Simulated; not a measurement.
## GeCl2 (P-3m1) at 2 levels of theory

One geometry, relaxed with PBE+D3(BJ); plane waves with PAW potentials, scalar-relativistic. No spin polarisation. Gaps are the least over mesh and band path; pressure is positive in compression.

Space group P-3m1 (No. 164). a = 3.888 Å, b = 3.888 Å, c = 12.585 Å, α = 90.00°, β = 90.00°, γ = 120.00°
```json
{"atom": "Ge", "site": "2d", "symmetry": "3m.", "x": "0.3333", "y": "0.6667", "z": "0.7622"}
{"atom": "Cl", "site": "2c", "symmetry": "3m.", "x": "0.0000", "y": "0.0000", "z": "0.6438"}
{"atom": "Cl", "site": "2d", "symmetry": "3m.", "x": "0.6667", "y": "0.3333", "z": "0.8803"}
```

```tsv
level	cutoff (eV)	k mesh	gap (eV)	pressure (GPa)
PBE+D3(BJ)	420	6×6×2	2.59	0.0
```

What comes out on the same cell with PBEsol?

| level | cutoff (eV) | k mesh | gap (eV) | pressure (GPa) |
| --- | --- | --- | --- | --- |
| PBEsol | 420 | 6×6×2 | 2.48 | -1.1 |

The cell holds layers, chains or molecules whose binding is poorly described in rows without D3. An atom lies near a switch of its D3 coefficient C6 between reference coordination numbers, so the dispersion energy changes steeply there and can make or shift the minimum.

The structure comes from a generated guess; another structure or a mixture of phases may lie lower.

Wall times with 6 atoms in the input, where recorded: PBEsol single point, 30 s; PBE+D3(BJ) cell relaxation, 51 s; PBE+D3(BJ) single point, 2.7 min. They ran on one thread of Intel Xeon at 2.5 GHz (Skylake/Cascade Lake). This isn't a like-for-like benchmark. The hosts were shared, and the program was a development build.
